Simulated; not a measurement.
## F started at a second open point in rocksalt LiCl, 65 atoms, charge −1

All numbers come from an electronic-structure code (PAW, plane waves, no spin–orbit coupling) at the single k point (¼, ¼, ¼) without its symmetry partners. The atoms were relaxed with PBEsol in a fixed cell; other functionals are single points on those atoms unless said otherwise. The valence top and gap of the host come from its small cell on a dense mesh, with the band extrema sought between the mesh points, lined up by the mean potential, PBEsol gap 6.34 eV, r²SCAN gap 7.46 eV. The charge correction uses an assumed dielectric constant of 11.

Cell: a = 10.133 Å, b = 10.133 Å, c = 10.133 Å, α = 90.00°, β = 90.00°, γ = 90.00°.

Nearest atoms after relaxation, from the placed atom (for vacancies from the middle of the vacant sites): Li at 1.87 Å, Li at 1.87 Å, Li at 1.87 Å, Li at 1.87 Å, Cl at 2.65 Å, Cl at 2.65 Å, Cl at 2.66 Å, Cl at 2.66 Å.

Chemical potentials μ are those of reference phases of the elements at zero temperature by the same functional (the usual solids, diamond for C, grey Sn, and the molecules H2, N2, O2, F2, Cl2, Br2 and S8).

```
functional  E(defect) − E(host) − Σ nμ + q·E_VBM (eV)  monopole (eV)  alignment (eV)  formation energy at E_F = VBM (eV)  moment (μB)                         wall time, shared host
    PBEsol                                       0.65           0.18           -0.05                                0.78  0 (no spin)  91 s on 7 threads of Neoverse-V2 (relaxation)
```

Problem. Estimate the formation energy and moment that r²SCAN gives on these atoms.

Solution. 1.12 eV at E_F = VBM (0.99 eV before the monopole term 0.18 eV and the alignment -0.05 eV), moment 0 (no spin).

Problem. How does the monopole term follow by hand for this cubic cell?

Solution. q²·α·e²/(4πε₀)/(2εL) with the Madelung constant α = 2.837 and e²/4πε₀ = 14.40 eV·Å: 1 × 2.837 × 14.40 / (2 × 11 × 10.133) = 0.18 eV.

r²SCAN one-electron levels near the gap (the ten most localised at most), from the host's valence top, not corrected for the charge's images:

```csv
level (eV),spin,filling,atoms sharing it,element of the atom with most weight
-0.29,both,2.00,19.9,spread
-0.18,both,2.00,14.9,Cl
-0.07,both,2.00,25.6,spread
-0.07,both,2.00,26.1,spread
-0.04,both,2.00,23.5,spread
0.01,both,2.00,24.7,spread
0.01,both,2.00,25.1,spread
0.23,both,2.00,4.5,Cl
0.35,both,2.00,7.8,Cl
0.37,both,2.00,7.4,Cl
```

All elements are taken at their own reference at once; growth conditions shift these energies, within the limits that competing phases set.

One k point and a cell of this size can leave errors of several tenths of an eV in such numbers.
